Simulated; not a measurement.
Single run: CoH$_{4}$I$_{2}$O$_{2}$

input.yaml:

```yaml
crystal:
  lattice:
    - [3.93022701, 4.61833673, 0.0]
    - [3.93022701, -4.61833673, 0.0]
    - [0.50835011, 0.0, -3.82004517]
  atoms:
    - { symbol: Co, position: [0.0, 0.0, 0.0] }
    - { symbol: I, position: [0.2373, 0.2373, 0.4418] }
    - { symbol: I, position: [0.7627, 0.7627, 0.5582] }
    - { symbol: O, position: [0.2378, 0.7622, 0.0] }
    - { symbol: O, position: [0.7622, 0.2378, 0.0] }
    - { symbol: H, position: [0.376155, 0.759709, 0.818848] }
    - { symbol: H, position: [0.240291, 0.623845, 0.181152] }
    - { symbol: H, position: [0.623845, 0.240291, 0.181152] }
    - { symbol: H, position: [0.759709, 0.376155, 0.818848] }
  symmetry: { tolerance: 0.0003 }
kpoints:
  mp_grid: { grid: [3, 3, 5], shift: [0, 0, 0] }
magnetization:
  spin_polarized: false
scf:
  occupations: { method: fermi_dirac, width: 0.001 }
hamiltonian:
  pseudopotentials: { kind: paw }
  xc: r2scan
basis:
  ecutwfc: 500
output:
  forces: true
  stress: true
  eigenvalues: true
```

The command:

```bash
dft run input.yaml --threads 1 --pin off --max-ram 2560MiB --backend cpu --events-out ev --progress --plain --runs-dir out
```

Origin of the cell: a known structure type with other elements, at an estimated volume, so it need not be a known compound.

Output (shortened):

```
Pseudopotentials: kind: paw
Pseudopotential: Co, paw, valence charge 17, recommended cutoff 500 eV (meta_gga), Co.paw
Pseudopotential: I, paw, valence charge 17, recommended cutoff 500 eV (meta_gga), I.paw
Pseudopotential: O, paw, valence charge 6, recommended cutoff 500 eV (meta_gga), O.paw
Pseudopotential: H, paw, valence charge 1, recommended cutoff 500 eV (meta_gga), H.paw
Functional definition: r2SCAN
  exchange = r2scan_x(k0 = k0, k1 = k1, a1 = a1)
  correlation = r2scan_c
Crystal: 9 atoms, lattice volume = 138.676 Å³
Basis set: ecut = 500 eV, 3513 PW (Γ), exchange–correlation on 180×180×120 points (64 copies of the dense FFT grid, shifted against one another)
Bands: 43, of which v1, the nominal top of the filled ones, is band 34 counted from 1 (33 counted from 0)
[… 14 lines left out …]
Initial density: superposition of atomic densities (neutral atoms: chi_scale 0, normalization atom), corrected by the library's trained network
Functional: x = r2scan, c = r2scan; τ floored in thin density (d = 2e-4 eV/Å³)
SCF iter   1: F=—  HF=-21388.285889 eV  Δρ=1.12e-2  dr2=9.80e-2  dr2_τ=3.16e-1
SCF iter   2: F=—  HF=-21388.315840 eV  Δρ=1.38e-2  dr2=7.46e-2  dr2_τ=5.87e-3  defer=63
SCF iter   3: F=—  HF=-21388.309652 eV  Δρ=7.08e-3  dr2=3.31e-2  dr2_τ=2.17e-3  defer=47
SCF iter   4: F=—  HF=-21388.308828 eV  Δρ=5.86e-3  dr2=2.56e-2  dr2_τ=1.44e-3  defer=51
SCF iter   5: F=—  HF=-21388.307335 eV  Δρ=4.46e-3  dr2=1.86e-2  dr2_τ=9.67e-4  defer=41
SCF iter   6: F=—  HF=-21388.306211 eV  Δρ=2.79e-3  dr2=9.51e-3  dr2_τ=6.95e-4  defer=42
SCF iter   7: F=—  HF=-21388.306543 eV  Δρ=8.73e-3  dr2=2.29e-2  dr2_τ=1.01e-3  defer=45  recentre
SCF iter   8: F=—  HF=-21388.306294 eV  Δρ=2.78e-3  dr2=5.99e-3  dr2_τ=1.97e-4  defer=45
SCF iter   9: F=—  HF=-21388.305988 eV  Δρ=2.34e-3  dr2=2.23e-3  dr2_τ=9.91e-5  defer=45
SCF iter  10: F=—  HF=-21388.305804 eV  Δρ=1.84e-3  dr2=1.14e-3  dr2_τ=5.08e-5  defer=45
SCF iter  11: F=—  HF=-21388.305700 eV  Δρ=1.40e-3  dr2=6.64e-4  dr2_τ=2.80e-5  defer=15
SCF iter  12: F=—  HF=-21388.305612 eV  Δρ=8.09e-4  dr2=2.24e-4  dr2_τ=9.03e-6  defer=15
SCF iter  13: F=—  HF=-21388.305587 eV  Δρ=2.69e-4  dr2=2.89e-5  dr2_τ=1.14e-6  defer=15
SCF iter  14: F=—  HF=-21388.305588 eV  Δρ=1.97e-4  dr2=1.26e-5  dr2_τ=5.28e-7  defer=15
SCF iter  15: F=—  HF=-21388.305588 eV  Δρ=2.65e-4  dr2=2.60e-5  dr2_τ=1.08e-6  defer=15
SCF iter  16: F=—  HF=-21388.305587 eV  Δρ=1.84e-4  dr2=1.22e-5  dr2_τ=7.41e-7  defer=15
SCF iter  17: F=—  HF=-21388.305587 eV  Δρ=2.73e-5  dr2=2.35e-7  dr2_τ=3.41e-8  defer=15
SCF iter  18: F=—  HF=-21388.305587 eV  Δρ=3.30e-5  dr2=4.15e-7  dr2_τ=1.47e-8  defer=15
SCF iter  19: F=—  HF=-21388.305587 eV  Δρ=3.56e-5  dr2=4.56e-7  dr2_τ=1.91e-8  defer=15
SCF iter  20: F=-21388.305587 eV  HF=-21388.305587 eV  Δρ=7.21e-6  dr2=1.92e-8  dr2_τ=1.23e-9
SCF 1 converged in 20 iterations: F = -21388.305587 eV  dr2 = 1.92e-8
SCF converged after 20 iterations
Free energy (F): -21388.305587 eV
Harris-Foulkes:  -21388.305587 eV  (|F-HF|=1.25e-8)
Internal energy: -21388.305456 eV  (E = F + TS)
E sigma→0 (E₀):  -21388.305522 eV
Entropy (-TS):   -0.000130 eV (-0.014 meV/atom)
Fermi energy:    5.815361 eV
--- Per-component energies (eV) ---
  E_band       = -1378.168480
  E_kinetic    = 1224.156125
  E_local      = -10129.762017  (includes V_loc(G=0)·N_el)
  E_nonlocal   = 388.407060
  E_hartree    = 4650.098627
  E_xc         = -574.367203
  E_vxc        = -761.287598  (∫ρ·V_xc dr)
  E_paw        = -11528.804365  (= ΣΔE_a)
  E_vpaw       = -1447.511278  (= ΣTr[D̂ρ^β])
  E_aug_tail   = 0.000459  (compensation charges beyond the density's cutoff)
  E_vtau       = 47.625302  (kinetic-family band-sum trace: ∫τ·v_τ [+ j·A + Jᵃ·Aᵃ] dr)
  E_ewald      = -5417.821161
  E_core_change = -0.212982  (= ΣΔE_core)
  E_smearing   = -0.000130  (= −TS)
  Σ components = -21388.305587   (vs F -21388.305587, Δ=0.00e0)
--- Forces (eV/Å), atoms counted from 1 ---
  atom   1  Co     0.000000     0.000000     0.000000
  atom   2  I     -0.287100     0.000000    -0.049986
  atom   3  I      0.287100    -0.000000     0.049986
  atom   4  O      0.000000     2.386655    -0.000000
  atom   5  O      0.000000    -2.386655     0.000000
  atom   6  H     -0.887882    -1.774446    -1.620504
  atom   7  H      0.887882    -1.774446     1.620504
  atom   8  H      0.887882     1.774446     1.620504
  atom   9  H     -0.887882     1.774446    -1.620504
  max |Σ_I F_I| component: 4.44e-16 eV/Å
--- Stress (GPa, compression-positive) ---
       -2.699963       0.000000      -2.632470
        0.000000      -9.042116       0.000000
       -2.632480       0.000000      -5.289673
  P = ⅓ Tr σ = -5.6773 GPa (-56.773 kbar)
```

Caveats: no spin polarisation, so a magnetic state may lie lower; no spin-orbit coupling, though heavy elements are present; the k mesh is coarse if the cell is a metal.

It ran for 34 s on 1 thread of Arm Neoverse V1 (shared host), peak memory 0.7 GiB, from the program's own first density.
